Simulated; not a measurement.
Unnamed-code input

```yaml
crystal:
  lattice:
    - [-1.1871780774, 1.1871780774, 1.1871780774]
    - [1.1871780774, -1.1871780774, 1.1871780774]
    - [1.1871780774, 1.1871780774, -1.1871780774]
  atoms:
    - { symbol: C, position: [0.0, 0.0, 0.0] }
hamiltonian:
  xc: hse06
  pseudopotentials:
    kind: paw
    paw:
      C: "pseudopotentials/C.paw"
basis:
  ecutwfc: 420
  fft_grid_basis: typed
kpoints:
  mp_grid: { grid: [9, 9, 9], shift: [0, 0, 0] }
magnetization:
  spin_polarized: false
scf:
  occupations: { method: fermi_dirac, width: 0.1 }
```

Terminal output

```
Engine: dft, aarch64-unknown-linux-gnu
Pseudopotentials: kind: paw
Pseudopotential: C, paw, valence charge 4, recommended cutoff 420 eV (normal) 
Functional definition: HSE06
  parameter a = 0.25
  parameter omega = 0.11/bohr
  exchange = pbe_x - a*pbe_x_sr(omega) + a*exact_x_sr(omega)
  correlation = pbe_c
Crystal: 1 atoms, lattice volume = 6.693 Å³
Basis set: ecut = 420 eV, 135 PW (Γ)
Bands: 6, of which v1, the nominal top of the filled ones, is band 2 counted from 1 (1 counted from 0)
Symmetry: 48 space group operations
Space group: Im-3m (ITA 229), of the structure as read, at distance tolerance 1.9e-5 Å
k-points: 35 of 729
Non-local potential: C, projectors of the file, l = 0: 2, l = 1: 2, l = 2: 1
PAW form: soft (Blöchl's): semilocal exchange-correlation on the pseudo side does not see the compensation charge
PAW frozen core: C, regenerated for the run's functional, and the local potential with it (the file was generated under x = pbe(κ = 0.804, μ = 0.2195149727645171), c = pbe(β = 0.06672455060314922))
PAW one-centre angular grid: C, 110 points (default); XC on 64 Gauss nodes
Initial density: superposition of atomic densities (neutral atoms: chi_scale 0, normalization atom), corrected by the library's trained network
Initial wavefunctions: pseudopotential atomic-orbital guess
Functional: x = pbe(κ = 0.804, μ = 0.2195149727645171), c = pbe(β = 0.06672455060314922), warm-up for x = pbe(κ = 0.804, μ = 0.2195149727645171) + 0.25 (exact − pbe) at short range (hse, ω = 0.20786987370883472 Å⁻¹), c = pbe(β = 0.06672455060314922); HSE06 as pw.x's `hse` composes it (authors' and Libxc's form: `xc: wpbeh`)
SCF iter   1: F=—  HF=-246.587822 eV  |F-HF|=—  |Δ(HF+E_count)|=         —  Δρ=3.41e-3  dr2=3.55e-4  ethr=1.77e-3  ⟨swp⟩=5.3  Hψ=858  notcnv=0
SCF iter   2: F=—  HF=-246.587959 eV  |F-HF|=—  |Δ(HF+E_count)|=   1.37e-4  Δρ=1.48e-3  dr2=5.62e-5  ethr=8.87e-6  ⟨swp⟩=2.7  Hψ=306  notcnv=0
iter 3 solved again at ethr=8.79e-9 eV; its pass at ethr=1.41e-6 eV (dr2=3.52e-7 eV) is discarded
SCF iter   3: F=—  HF=-246.588020 eV  |F-HF|=—  |Δ(HF+E_count)|=   6.10e-5  Δρ=1.65e-4  dr2=3.41e-7  ethr=8.79e-9  ⟨swp⟩=2.7  Hψ=607  notcnv=0
SCF iter   4: F=—  HF=-246.588021 eV  |F-HF|=—  |Δ(HF+E_count)|=   1.44e-6  Δρ=1.08e-5  dr2=2.40e-9  ethr=8.52e-9  ⟨swp⟩=2.8  Hψ=320  notcnv=0
SCF iter   5: F=-246.588021 eV  HF=-246.588021 eV  |F-HF|=8.77e-11  |Δ(HF+E_count)|=   1.51e-9  Δρ=1.92e-6  dr2=5.06e-11  ethr=6.01e-11  ⟨swp⟩=2.3  Hψ=294  notcnv=0  defer=1
SCF 1 converged in 5 iterations: F = -246.588021 eV  dr2 = 5.06e-11
Initial density: handed on by an earlier stage of this run
Initial wavefunctions: those handed on with the density
Functional: x = pbe(κ = 0.804, μ = 0.2195149727645171) + 0.25 (exact − pbe) at short range (hse, ω = 0.20786987370883472 Å⁻¹), c = pbe(β = 0.06672455060314922); HSE06 as pw.x's `hse` composes it (authors' and Libxc's form: `xc: wpbeh`)
Exchange kernel: α = 0.2500, screened, ω = 0.2079 Å⁻¹, Wigner–Seitz truncation, v(0) = 1042.0466 eV·Å³, q-mesh 9×9×9, nearest image of the exchange supercell L = 18.51 Å, pair-density grid 9×9×9, without the augmentation charges, whose exchange is taken in its separable form by FFT convolution over the k-point mesh (sized by the pseudopotential files, 12×12×12 at the most), smooth part of the exact exchange by density-matrix convolution
Frozen-core exchange: fock
iter 1 solved again at ethr=1.66e-4 eV; its pass at ethr=1.00e-1 eV (dr2=6.65e-3 eV) is discarded
SCF iter   1: F=—  HF=-246.174812 eV  |F-HF|=—  |Δ(HF+E_count)|=         —  Δρ=1.32e-2  dr2=7.38e-3  ethr=1.66e-4  ⟨swp⟩=2.6  Hψ=869  notcnv=0
SCF iter   2: F=—  HF=-246.171649 eV  |F-HF|=—  |Δ(HF+E_count)|=   3.16e-3  Δρ=4.81e-3  dr2=9.91e-4  ethr=1.66e-4  ⟨swp⟩=2.0  Hψ=285  notcnv=0
SCF iter   3: F=—  HF=-246.172694 eV  |F-HF|=—  |Δ(HF+E_count)|=   1.05e-3  Δρ=8.50e-4  dr2=3.32e-5  ethr=2.19e-5  ⟨swp⟩=2.0  Hψ=325  notcnv=0
SCF iter   4: F=—  HF=-246.172679 eV  |F-HF|=—  |Δ(HF+E_count)|=   1.51e-5  Δρ=4.64e-5  dr2=4.18e-6  ethr=6.89e-7  ⟨swp⟩=2.5  Hψ=328  notcnv=0
SCF iter   5: F=-246.172700 eV  HF=-246.172700 eV  |F-HF|=5.75e-8  |Δ(HF+E_count)|=   2.05e-5  Δρ=6.03e-5  dr2=3.74e-7  ethr=9.69e-10  ⟨swp⟩=3.3  Hψ=585  notcnv=0  defer=1
SCF 2 stopped early in 5 iterations: F = -246.172700 eV  dr2 = 3.74e-7
hybrid outer 1: dexx = +1.602e-3 eV, tail = 2.87e-6 eV
Exchange kernel: α = 0.2500, screened, ω = 0.2079 Å⁻¹, Wigner–Seitz truncation, v(0) = 1042.0466 eV·Å³, q-mesh 9×9×9, nearest image of the exchange supercell L = 18.51 Å, pair-density grid 9×9×9, without the augmentation charges, whose exchange is taken in its separable form by FFT convolution over the k-point mesh (sized by the pseudopotential files, 12×12×12 at the most), smooth part of the exact exchange by density-matrix convolution
Frozen-core exchange: fock
SCF iter   1: F=—  HF=-246.172690 eV  |F-HF|=—  |Δ(HF+E_count)|=         —  Δρ=3.19e-5  dr2=1.65e-8  ethr=3.58e-7  ⟨swp⟩=2.7  Hψ=458  notcnv=0
SCF iter   2: F=-246.172690 eV  HF=-246.172690 eV  |F-HF|=3.12e-9  |Δ(HF+E_count)|=   1.44e-8  Δρ=1.42e-5  dr2=4.16e-9  ethr=3.54e-10  ⟨swp⟩=3.0  Hψ=340  notcnv=0
SCF 3 converged in 2 iterations: F = -246.172690 eV  dr2 = 4.16e-9
hybrid outer 2: dexx = +2.342e-8 eV, tail = 9.20e-9 eV, Δε = 5.91e-4 eV (about 3.69e-5 eV left of the loop's levels)
hybrid SCF converged: 2 outer / 7 inner (+5 warm-up), last move |dexx| = 2.34e-8 eV, tail = 9.20e-9 eV
Stability not checked: this state was not tested for a lower state beside it, because the functional holds exact exchange (a hybrid, or Hartree-Fock), whose exchange loop this test does not read (fock_operator; see scf.lower_state_search)
Free energy (F): -246.172690 eV
Frozen-core exchange: fock
Harris-Foulkes:  -246.172690 eV  (|F-HF|=3.12e-9)
Internal energy: -246.155597 eV  (E = F + TS)
E sigma→0 (E₀):  -246.164143 eV
Entropy (-TS):   -0.017093 eV (-17.093 meV/atom)
Fermi energy:    11.077960 eV
--- Per-component energies (eV) ---
  E_band       = 12.542253
  E_kinetic    = 78.405191
  E_local      = -37.041355  (includes V_loc(G=0)·N_el)
  E_nonlocal   = 27.783510
  E_hartree    = 4.554966
  E_xc         = -37.865758
  E_vxc        = -46.367484  (∫ρ·V_xc dr)
  E_exx        = -7.610750  (= α·E_x^exact, valence–valence)
  E_paw        = -97.798688  (= ΣΔE_a)
  E_vpaw       = -4.125999  (= ΣTr[D̂ρ^β])
  E_aug_tail   = 0.000001  (compensation charges beyond the density's cutoff)
  E_ewald      = -176.565496
  E_core_change = -0.017218  (= ΣΔE_core)
  E_smearing   = -0.017093  (= −TS)
  E_closure    = -0.000000  (closes the sum)
  Σ components = -246.172690   (vs F -246.172690, Δ=0.00e0)
--- Band table (eV; the first three rows and the last of 35) ---
  k-point 0: bands = ["-10.6033", "22.1258", "22.1258", "22.1258", "46.1000"]
  k-point 1: bands = ["-9.9999", "20.5736", "21.3133", "21.9518", "42.2216"]
  k-point 2: bands = ["-8.1930", "16.2196", "19.5739", "21.4943", "37.6880"]
  k-point 34: bands = ["7.3365", "10.0214", "10.0214", "13.1640", "24.4591"]
  guard bands above this table: 1 of the run's 6 bands, where the rule asks 2: the bands that hold charge and the lowest empty level above them stay in the table. The solve was not asked for them (output.publish_guard_bands: true or output.eigenvalues: true publishes all)
```

Launched by

```sh
dft run input.yaml --threads 4 --pin off --max-ram 8192MiB --backend cpu --events-out ev --progress --plain --runs-dir out
```

On 4 threads of Arm Neoverse V2 (shared host) this took about 1.2 s of wall time and 3.2 s of CPU time, with 0.43 GiB at the peak.
